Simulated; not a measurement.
# What DFT gives for GaSiTe$_{2}$

```
Ga Te Si
1.0
     0.00250   -0.13995    6.64381
     4.07165   -4.15787    3.40936
     3.98204    4.07076   -3.40629
Ga Te Si
2 4 2
Direct
  0.72823 0.47778 0.48129
  0.26505 0.50649 0.51758
  0.66666 0.50344 0.83245
  0.15872 0.17879 0.50676
  0.29375 0.50297 0.13368
  0.85039 0.79799 0.51223
  0.30850 0.96526 0.03527
  0.74959 0.98816 0.95775
```

Method: r2SCAN, no spin polarisation; PAW, plane waves to 500 eV, 4×3×3 (shifted by 0, 0.5, 0.5 steps) mesh, fermi-dirac occupations (width 0.1 eV), atoms fixed.

Task: Describe some of the short contacts.

Result: Ga–Te at 2.36 Å: least valence density 0.64 e/Å³ and ELF 0.61 there. Si–Te at 3.15 Å: least valence density 0.20 e/Å³ and ELF 0.51 there. Si–Si at 3.31 Å: least valence density 0.13 e/Å³ and ELF 0.45 there. Both are smooth PAW fields, read partly inside the augmentation spheres.

Task: Which atom feels the largest force, and which way?

Result: The largest is on Te6: 3.81 eV/Å, components (2.20, -2.50, -1.85). It makes 162° with the line to a nearest neighbour, Ga2 at 2.40 Å, pointing away from it.

Task: Is there a gap?

Result: It is a metal, with about 4 states/eV a cell as the mean within 0.25 eV of the Fermi level, mostly Si p (60 %) and Te p (18 %).

Task: Is the cell too large or too small?

Result: The pressure is 4.8 GPa (compression positive), so with the atoms held at these fractions the cell would first expand; the forces are large, so a full relaxation may end otherwise. The principal stresses 1.6, 4.6, 8.1 GPa differ, so its shape would change too.

Origin: a known structure type with other elements, at an estimated volume, so it need not be a known compound. Caveats: the k mesh is coarse if the cell is a metal; atoms or cell far from equilibrium.

Cost: the run behind this (8 atoms in its input) took 90 s on one thread (processor not recorded). The program was a development build.
